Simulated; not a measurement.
Computed with DFT PBE, scalar-relativistic, plane waves, PAW. Settings: cutoff 420 eV, Γ-centred meshes spaced at most about 0.3 Å⁻¹, and about 0.25 Å⁻¹ or finer for metals (2π included), Gaussian smearing. No spin polarisation.

All energies are static (0 K, no zero-point motion).

Task: Which of these relaxed structures of HfZr4C3 is the lowest in energy?
1. Space group R-3m (No. 166), trigonal, a = 3.334 Å, c = 40.274 Å. Zr on its first site has 3 C at 2.26 Å and 3 Hf at 3.20 Å; Zr on its second site has 3 C at 2.30 Å and 9 Zr at 3.16–3.33 Å; around Hf lie 6 C at 2.36 Å and 6 Zr at 3.20 Å; around C on a site of symmetry 3m lie 3 Zr at 2.26 Å and 3 Hf at 2.36 Å; 1 more site not described.
2. Space group R-3m (No. 166), trigonal, a = 3.328 Å, c = 39.929 Å. Zr on its first site has 6 C at 2.33–2.41 Å; Zr on its second site is surrounded by 3 C at 2.26 Å, 9 Zr at 3.27–3.33 Å and 3 Hf at 3.31 Å; Hf has 6 Zr at 3.31 Å, 6 Hf at 3.33 Å and 2 C at 3.88 Å; C on a site of symmetry 3m has 3 Zr at 2.26 Å, 3 Zr at 2.41 Å, 9 C at 3.33–3.37 Å and 1 Hf at 3.88 Å; 1 more site not described.
3. Space group C2/m (No. 12), monoclinic, a = 10.515 Å, b = 4.659 Å, c = 7.381 Å, β = 134.3°. Around Zr on its first site lie 4 C at 2.25–2.33 Å, 8 Zr at 3.17–3.36 Å and 3 Hf at 3.24–3.37 Å; around Zr on its second site lie 3 C at 2.29–2.36 Å, 9 Zr at 3.16–3.46 Å and 3 Hf at 3.32–3.39 Å; Hf has 4 C at 2.33–2.38 Å and 12 Zr at 3.24–3.39 Å; C on a site of symmetry 2/m has 4 Zr at 2.25–2.36 Å and 2 Hf at 2.33 Å; 1 more site not described.

Result: 1. The next of these, cell 3, lies 45 meV/atom higher. Counting C atoms around Hf and Zr (those within 1.25 times the shortest such distance or 1.15 times the sum of covalent radii, 1.27 where that leaves under three; the shortest distance is added where it exceeds 1.18 times the sum of covalent radii; a slash parts the counts of unlike sites): cell 1 has Hf 6, Zr 3; cell 3 has Hf 4, Zr 3/4; cell 2 has Hf 2 from 3.9 Å, Zr 3/6. All come from invented guesses.

The k mesh leaves some 4 meV/atom of noise in the energy of each metallic cell. Spin–orbit coupling, which can matter for Hf, is left out. Cells relaxed within their symmetry can be saddle points. Some candidate types were left out of the draw beforehand, so a known form may be missing.
